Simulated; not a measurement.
A plane-wave DFT run (scalar-relativistic PAW potentials unless the input names others): input and command.

```yaml
crystal:
  lattice:
    - [2.7639532089, 0.0, 0.0]
    - [-1.3819766045, 2.3936536938, 0.0]
    - [0.0, 0.0, 41.5337335135]
  atoms:
    - { symbol: Ni, position: [0.0, 0.0, 0.4477922237], spin: 1.01 }
    - { symbol: O, position: [0.3333333333, 0.6666666667, 0.4743807363], spin: 0.39 }
    - { symbol: O, position: [0.3333333333, 0.6666666667, 0.421129333], spin: 0.39 }
    - { symbol: Ni, position: [0.6666666667, 0.3333333333, 0.5522613519], spin: 1.01 }
    - { symbol: O, position: [0.0, 0.0, 0.5789676398], spin: 0.39 }
    - { symbol: O, position: [0.0, 0.0, 0.5254687153], spin: 0.39 }
  periodic: [true, true, false]
basis:
  ecutwfc: 420
kpoints:
  mp_grid: { grid: [1, 1, 1] }
hamiltonian:
  xc: pbe
  dispersion: d3bj
scf:
  occupations: { method: gaussian, width: 0.1 }
  max_iter: 60
output:
  forces: true
  eigenvalues: true
  stress: true
magnetization:
  spin_polarized: true
```

```bash
dft run input.yaml --threads 2 --pin off --max-ram 5120MiB --backend cpu --events-out ev --progress --plain --runs-dir out
```

Abridged log:
```
Pseudopotentials: kind: paw
Pseudopotential: Ni, paw, valence charge 18, recommended cutoff 420 eV (normal)
Pseudopotential: O, paw, valence charge 6, recommended cutoff 420 eV (normal)
Functional definition: PBE
Crystal: 6 atoms, lattice volume = 274.785 Å³
Basis set: ecut = 420 eV, 5377 PW (Γ), exchange–correlation on 40×40×576 points (8 copies of the dense FFT grid, shifted against one another)
Bands: 39, of which v1, the nominal top of the filled ones, is band 30 counted from 1 (29 counted from 0)
Symmetry: 6 space group operations
Space group: P3m1 (ITA 156), of the structure as read, at distance tolerance 6.5e-5 Å
Magnetic group: BNS 156.49 (UNI 1279), of the structure as read, at distance tolerance 6.5e-5 Å
k-points: 1
Initial density: superposition of atomic densities (neutral atoms: chi_scale 0, normalization atom)
Starting moments: Σ|m| = 3.58 μB on 6 of 6 sites
Initial wavefunctions: pseudopotential atomic-orbital guess
Functional: x = pbe(κ = 0.804, μ = 0.21951497), c = pbe(β = 0.06672455)
SCF iter   1: F=—  HF=-13917.057963 eV  |F-HF|=—  |Δ(HF+E_count)|=         —  Δρ=7.44e-2 (↑7.44e-2 ↓5.97e-2) dr2=7.68e0  dr2_m=9.31e0  M=8.000 μB ∫|m|=8.058 μB  β_m=0.30  ethr=3.10e-3  ⟨swp⟩=8.0  Hψ=376  notcnv=0
Mixer restart at iter 1: flushing history
spin=Collinear: Resta preconditioning applied to the charge; magnetization (m = ρ↑ − ρ↓) channel mixes plain (no charge-response kernel on spin).
SCF iter   2: F=—  HF=-13922.820312 eV  |F-HF|=—  |Δ(HF+E_count)|=    5.76e0  Δρ=5.15e-2 (↑5.15e-2 ↓3.68e-2) dr2=2.20e0  dr2_m=4.30e0  M=8.000 μB ∫|m|=8.062 μB  β_m=0.51  ethr=3.10e-3  ⟨swp⟩=3.0  Hψ=184  notcnv=0  defer=6
SCF iter   3: F=—  HF=-13929.509613 eV  |F-HF|=—  |Δ(HF+E_count)|=    6.69e0  Δρ=2.82e-2 (↑1.23e-2 ↓2.82e-2) dr2=1.99e0  dr2_m=4.86e-1  M=8.000 μB ∫|m|=8.131 μB  β_m=0.46  ethr=3.10e-3  ⟨swp⟩=3.0  Hψ=182  notcnv=0  defer=6
SCF iter   4: F=—  HF=-13929.489091 eV  |F-HF|=—  |Δ(HF+E_count)|=   2.05e-2  Δρ=1.25e-2 (↑3.80e-3 ↓1.25e-2) dr2=4.02e-1  dr2_m=9.33e-2  M=8.000 μB ∫|m|=8.162 μB  β_m=0.54  ethr=3.10e-3  ⟨swp⟩=3.5  Hψ=192  notcnv=0  defer=6
SCF iter   5: F=—  HF=-13929.616660 eV  |F-HF|=—  |Δ(HF+E_count)|=   1.28e-1  Δρ=6.95e-3 (↑1.14e-3 ↓6.95e-3) dr2=1.08e-1  dr2_m=3.09e-2  M=8.000 μB ∫|m|=8.178 μB  β_m=0.76  ethr=6.70e-4  ⟨swp⟩=3.0  Hψ=171  notcnv=0  defer=6
SCF iter   6: F=—  HF=-13929.624942 eV  |F-HF|=—  |Δ(HF+E_count)|=   8.28e-3  Δρ=1.82e-3 (↑5.37e-4 ↓1.82e-3) dr2=1.11e-2  dr2_m=1.92e-3  M=8.000 μB ∫|m|=8.181 μB  β_m=0.74  ethr=1.81e-4  ⟨swp⟩=3.5  Hψ=175  notcnv=0  defer=6
SCF iter   7: F=—  HF=-13929.626098 eV  |F-HF|=—  |Δ(HF+E_count)|=   1.16e-3  Δρ=1.14e-3 (↑3.02e-4 ↓1.14e-3) dr2=3.05e-3  dr2_m=5.31e-4  M=8.000 μB ∫|m|=8.184 μB  β_m=0.65  ethr=1.86e-5  ⟨swp⟩=3.0  Hψ=184  notcnv=0  defer=6
SCF iter   8: F=—  HF=-13929.625816 eV  |F-HF|=—  |Δ(HF+E_count)|=   2.82e-4  Δρ=6.15e-4 (↑1.72e-4 ↓6.15e-4) dr2=9.27e-4  dr2_m=1.44e-4  M=8.000 μB ∫|m|=8.185 μB  β_m=0.54  ethr=5.09e-6  ⟨swp⟩=2.5  Hψ=154  notcnv=0  defer=6
   ...
SCF iter  36: F=—  HF=-13929.625708 eV  |F-HF|=—  |Δ(HF+E_count)|=   6.12e-4  Δρ=3.51e-4 (↑1.99e-4 ↓3.51e-4) dr2=1.80e-4  dr2_m=1.64e-4  M=8.000 μB ∫|m|=8.185 μB  β_m=0.77  ethr=3.46e-6  ⟨swp⟩=3.0  Hψ=169  notcnv=0  defer=4
SCF iter  37: F=—  HF=-13929.625659 eV  |F-HF|=—  |Δ(HF+E_count)|=   4.94e-5  Δρ=1.15e-4 (↑1.14e-4 ↓1.15e-4) dr2=9.74e-5  dr2_m=5.35e-6  M=8.000 μB ∫|m|=8.185 μB  β_m=0.85  ethr=3.01e-7  ⟨swp⟩=3.0  Hψ=176  notcnv=0  defer=5
SCF iter  38: F=—  HF=-13929.625654 eV  |F-HF|=—  |Δ(HF+E_count)|=   4.53e-6  Δρ=1.58e-4 (↑6.18e-5 ↓1.58e-4) dr2=8.36e-5  dr2_m=7.85e-6  M=8.000 μB ∫|m|=8.185 μB  β_m=0.64  ethr=1.62e-7  ⟨swp⟩=2.0  Hψ=132  notcnv=0  defer=5
SCF iter  39: F=—  HF=-13929.625642 eV  |F-HF|=—  |Δ(HF+E_count)|=   1.22e-5  Δρ=6.82e-5 (↑1.87e-5 ↓6.82e-5) dr2=1.39e-5  dr2_m=2.23e-6  M=8.000 μB ∫|m|=8.185 μB  β_m=0.63  ethr=1.39e-7  ⟨swp⟩=3.0  Hψ=155  notcnv=0  defer=5
SCF iter  40: F=—  HF=-13929.625642 eV  |F-HF|=—  |Δ(HF+E_count)|=         —  Δρ=3.50e-5 (↑6.44e-6 ↓3.50e-5) dr2=3.73e-6  dr2_m=6.43e-7  M=8.000 μB ∫|m|=8.185 μB  ethr=2.32e-8  ⟨swp⟩=2.5  Hψ=151  notcnv=0  defer=5
Mixer restart at iter 40: flushing history
SCF iter  41: F=—  HF=-13929.625642 eV  |F-HF|=—  |Δ(HF+E_count)|=         —  Δρ=3.48e-6 (↑1.14e-6 ↓3.48e-6) dr2=4.96e-8  dr2_m=5.83e-9  M=8.000 μB ∫|m|=8.185 μB  β_m=0.63  ethr=3.52e-10  ⟨swp⟩=4.0  Hψ=211  notcnv=0  defer=2
SCF iter  42: F=—  HF=-13929.625642 eV  |F-HF|=—  |Δ(HF+E_count)|=   2.89e-8  Δρ=4.98e-6 (↑2.06e-6 ↓4.98e-6) dr2=9.06e-8  dr2_m=6.67e-9  M=8.000 μB ∫|m|=8.185 μB  β_m=0.47  ethr=8.26e-11  ⟨swp⟩=2.5  Hψ=165  notcnv=0  defer=2
SCF iter  43: F=-13929.625642 eV  HF=-13929.625642 eV  |F-HF|=1.22e-8  |Δ(HF+E_count)|=   8.55e-9  Δρ=1.32e-6 (↑4.94e-7 ↓1.32e-6) dr2=9.60e-9  dr2_m=1.16e-9  M=8.000 μB ∫|m|=8.185 μB  ethr=8.26e-11  ⟨swp⟩=15.0  Hψ=536  notcnv=0
SCF 1 converged in 43 iterations: F = -13929.625642 eV  dr2 = 9.60e-9
SCF converged after 43 iterations
Magnetization: 8.0000 μB (34.0000 up, 26.0000 down)
Absolute magnetization: 8.1859 μB (∫|ρ↑−ρ↓|, with the PAW one-centre terms)
Spin contamination: 0.0158 ħ² per cell (⟨S²⟩ above its minimum at these occupations)
Per-site moments (μB) at R_I (Å): [(1.49476727, 0.80050534), (1.11702804, 0.80050534), (1.14590469, 0.80123117), (1.49253645, 0.80165530), (1.14502088, 0.80165530), (1.12163845, 0.80250059)]
Free energy (F): -13929.625642 eV
Harris-Foulkes:  -13929.625642 eV  (|F-HF|=1.22e-8)
Internal energy: -13929.625642 eV  (E = F + TS)
E sigma→0 (E₀):  -13929.625642 eV
Fermi energy:    -7.546377 eV
  E_disp       = -0.817507  (pairwise vdW)
--- Forces (eV/Å), atoms counted from 1 ---
  atom   1  Ni     0.00000000     0.00000000    -0.05044916
  atom   2  O      0.00000000     0.00000000     2.76964419
  atom   3  O      0.00000000     0.00000000    -4.38598515
  atom   4  Ni     0.00000000     0.00000000     0.02441247
  atom   5  O      0.00000000     0.00000000     4.25453261
  atom   6  O      0.00000000     0.00000000    -2.61215543
--- 2D stress c σ (N/m, compression-positive) ---
       18.029331       0.000000       0.000000
        0.000000      18.029331       0.000000
        0.000000       0.000000       0.000000
  P = ½ c Tr σ = 18.0293 N/m
  ° read free of the cell's end (the report's vacuum.weakly_bound_levels)
```

**Question.** What is wrong with this input?

**Answer.** The fault is one k-point for a small cell (kpoints.mp_grid.grid: [18, 18, 1] → [1, 1, 1], the first being the value of the sound run). Setting it back cures it. The run converged all the same, with an energy at zero smearing 1.8 eV/atom above the reference's, largest force 4.386 eV/Å, gap on the mesh 1.52 eV, so convergence alone doesn't show that an input is right. A reference run on usual settings, whose relaxation ended at this geometry, converged, and the end of its own relaxation has largest force 0.009 eV/Å, no gap on the mesh.

The run took 4.2 s on 2 threads of Intel(R) Xeon(R) 6975P-C (Granite Rapids), with other jobs on the host, peak memory 0.49 GiB.